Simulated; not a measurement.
# GaP (F-43m): the host for defect calculations

Aim: the runs on the perfect crystal GaP (F-43m) that a defect calculation needs first.

Method: plane-wave PAW DFT, r2SCAN; relaxation of the host's cell and atoms; PAW set soft_1, in the first sound run; inputs show where later runs differ.

Report form: the programs' logs are mostly left out.

## Step 1: Starting point

The structure is cubic, space group F-43m (No. 216). Conventional cell: a = 5.452 Å, b = 5.452 Å, c = 5.452 Å, α = 90.00°, β = 90.00°, γ = 90.00°. Ga has 4 P at 2.36 Å nearest. Nearest to P lie 4 Ga at 2.36 Å. Farther neighbours are not listed.

## Step 2: Host cell relaxation

Cell and atoms are relaxed together, until forces and stress fall under their thresholds.

cell/input.yaml reads:

```yaml
crystal:
  lattice:
    - [0.0, 2.7258125, 2.7258125]
    - [2.7258125, 0.0, 2.7258125]
    - [2.7258125, 2.7258125, 0.0]
  atoms:
    - { symbol: Ga, position: [0.0, 0.0, 0.0] }
    - { symbol: P, position: [0.75, 0.75, 0.75] }
basis:
  ecutwfc: 500
  xc_grid: 2
hamiltonian:
  xc: r2scan
  pseudopotentials: { kind: paw, paw: { folder: soft_1 } }
kpoints:
  mp_grid: { grid: [9, 9, 9] }
scf:
  occupations: { method: fixed }
  max_iter: 100
relax:
  f_tol: 0.005
  max_steps: 60
  cell: {}
output:
  forces: true
  stress: true
checkpoint:
  write: "../cell.run"
  compress: false
  write_wavefunctions: false
  write_every: 100000
```

On the command line:

```console
$ dft run input.yaml --threads 32 --pin off --max-ram 84787MiB --backend cuda --events-out ev --progress --plain --runs-dir out --max-vram 78GiB
```

Wall time 2.2 s (1 × NVIDIA GB200 with 32 threads of Arm Neoverse V2, shared host); peak memory 1.1 GiB; 5.7 s of CPU time.

Little changed from the start: no atom moved by 0.005 Å and no cell edge by 0.1 %.

This step gave:

| Item | Value |
| --- | --- |
| pressure | 0.006220 GPa |

## Step 3: Dielectric tensors of the host

The response to a uniform electric field gives the electronic dielectric tensor.

This step: plane-wave PAW DFPT, PBEsol; dielectric tensors, Born charges and zone-centre modes of the host; PAW set soft_1.

eps/input.yaml reads:

```yaml
crystal:
  lattice:
    - [0.0, 2.7258125, 2.7258125]
    - [2.7258125, 0.0, 2.7258125]
    - [2.7258125, 2.7258125, 0.0]
  atoms:
    - { symbol: Ga, position: [0.0, 0.0, 0.0] }
    - { symbol: P, position: [0.75, 0.75, 0.75] }
basis:
  ecutwfc: 420
hamiltonian:
  xc: pbesol
  pseudopotentials: { kind: paw, paw: { folder: soft_1 }, xc_functional: pbe }
kpoints:
  mp_grid: { grid: [8, 8, 8] }
scf:
  occupations: { method: fixed }
  max_iter: 100
phonons:
  method: dfpt
  dielectric: true
  rigid_motions: translations
```

Run time: 7.7 s. Hardware: 1 × NVIDIA GB200 with 32 threads; peak memory 1.5 GiB; 68 s of CPU time.

Electronic dielectric tensor:

```
10.68  0.00  0.00
 0.00 10.68  0.00
 0.00  0.00 10.68
```

Static dielectric tensor:

```
12.72  0.00  0.00
 0.00 12.72  0.00
 0.00  0.00 12.72
```

The electronic dielectric tensor is isotropic, 10.68. The static dielectric tensor is isotropic, 12.72.

## Step 4: Host on a dense mesh

This step: plane-wave PAW DFT, r2SCAN; single point of the defect-free host, a test of the k-point sampling; PAW set soft_1.

dense/input.yaml reads:

```yaml
crystal:
  lattice:
    - [0.0, 2.7258125, 2.7258125]
    - [2.7258125, 0.0, 2.7258125]
    - [2.7258125, 2.7258125, 0.0]
  atoms:
    - { symbol: Ga, position: [0.0, 0.0, 0.0] }
    - { symbol: P, position: [0.75, 0.75, 0.75] }
basis:
  ecutwfc: 500
  xc_grid: 2
hamiltonian:
  xc: r2scan
  pseudopotentials: { kind: paw, paw: { folder: soft_1 } }
kpoints:
  mp_grid: { grid: [9, 9, 9] }
scf:
  occupations: { method: fermi_dirac, width: 0.01 }
  max_iter: 100
  lower_state_search: "off"
checkpoint:
  write: "../dense.run"
  compress: false
  write_wavefunctions: false
  write_every: 100000
```

It took 1.2 s on 1 × NVIDIA GB200 with 32 threads; peak memory 1 GiB.

## Step 5: Defect free supercell at the zone centre

The supercell is run at the zone centre, to see how far that sampling misses the dense mesh.

System of this step: GaP (F-43m). The cell holds 54 atoms: 27 Ga and 27 P. Cell: a = 11.565 Å, b = 11.565 Å, c = 11.565 Å, α = 60.0°, β = 60.0°, γ = 60.0°.

pristine.sampling_gamma/input.yaml reads:

```yaml
crystal:
  lattice:
    - [0.0, 8.1774375, 8.1774375]
    - [8.1774375, 0.0, 8.1774375]
    - [8.1774375, 8.1774375, 0.0]
  atoms:
    - { symbol: Ga, position: [0.0, 0.0, 0.0] }
    - { symbol: P, position: [0.25, 0.25, 0.25] }
    - { symbol: Ga, position: [0.0, 0.0, 0.3333333333] }
    - { symbol: P, position: [0.25, 0.25, 0.5833333333] }
    - { symbol: Ga, position: [0.0, 0.0, 0.6666666667] }
    - { symbol: P, position: [0.25, 0.25, 0.9166666667] }
    - { symbol: Ga, position: [0.0, 0.3333333333, 0.0] }
    - { symbol: P, position: [0.25, 0.5833333333, 0.25] }
[... 42 atom lines left out ...]
    - { symbol: Ga, position: [0.6666666667, 0.6666666667, 0.3333333333] }
    - { symbol: P, position: [0.9166666667, 0.9166666667, 0.5833333333] }
    - { symbol: Ga, position: [0.6666666667, 0.6666666667, 0.6666666667] }
    - { symbol: P, position: [0.9166666667, 0.9166666667, 0.9166666667] }
basis:
  ecutwfc: 500
  xc_grid: 2
hamiltonian:
  xc: r2scan
  pseudopotentials: { kind: paw, paw: { folder: soft_1 } }
kpoints:
  mp_grid: { grid: [1, 1, 1] }
scf:
  occupations: { method: fermi_dirac, width: 0.01 }
  max_iter: 100
  lower_state_search: "off"
checkpoint:
  write: "../pristine.sampling_gamma.run"
  compress: false
  write_wavefunctions: false
  write_every: 100000
```

It took 1.6 s on 1 × NVIDIA GB200 with 32 threads; peak memory 1.2 GiB; 3.5 s of CPU time.

## Step 6: Defect free supercell at the quarter point

The supercell is run at one point off the zone centre, to see how far that sampling misses the dense mesh.

pristine.sampling_quarter/input.yaml, as its differences from pristine.sampling_gamma/input.yaml of step 5:

```diff
@@ -67,3 +67,3 @@
 kpoints:
-  mp_grid: { grid: [1, 1, 1] }
+  mp_grid: { grid: [1, 1, 1], shift: [0.25, 0.25, 0.25] }
 scf:
@@ -73,3 +73,3 @@
 checkpoint:
-  write: "../pristine.sampling_gamma.run"
+  write: "../pristine.sampling_quarter.run"
   compress: false
```

Run time: 1.9 s. Hardware: 1 × NVIDIA GB200 with 32 threads; peak memory 1.4 GiB.

## Step 7: Results

```json
{
 "primitive cell vectors, lengths": "3.855, 3.855, 3.855 Å",
 "electronic dielectric constant": "10.68",
 "static dielectric constant": "12.72",
 "gap on the k-mesh of the response run (PBEsol)": "1.52 eV",
 "energy an atom at the zone centre alone less that on the dense mesh": "0.242 eV",
 "energy an atom at one point at (¼, ¼, ¼) less that on the dense mesh": "0.112 eV"
}
```

The k-mesh can miss the band edges, so this gap is an upper bound at this level. All at zero temperature.

[Logs are printed without paths, hosts, clocks, repeated set-up lines and the standing remarks that a program may print on its own settings, such as how far it seeks lower states.]

[Hosts, paths, dates, database ids (printed as entryN), source tags and the programs' standing remarks are cut or masked in the printed files.]

[Runs of the host that timed out are not shown.]

[For some hosts the program warned that the k-mesh of the response run may be too coarse for force constants and the static dielectric constant; such warnings are not always shown.]

[The program warned that the k-mesh of a response run behind this text may be too coarse: force constants, and the static dielectric constant and all else formed from them, are not shown converged.]
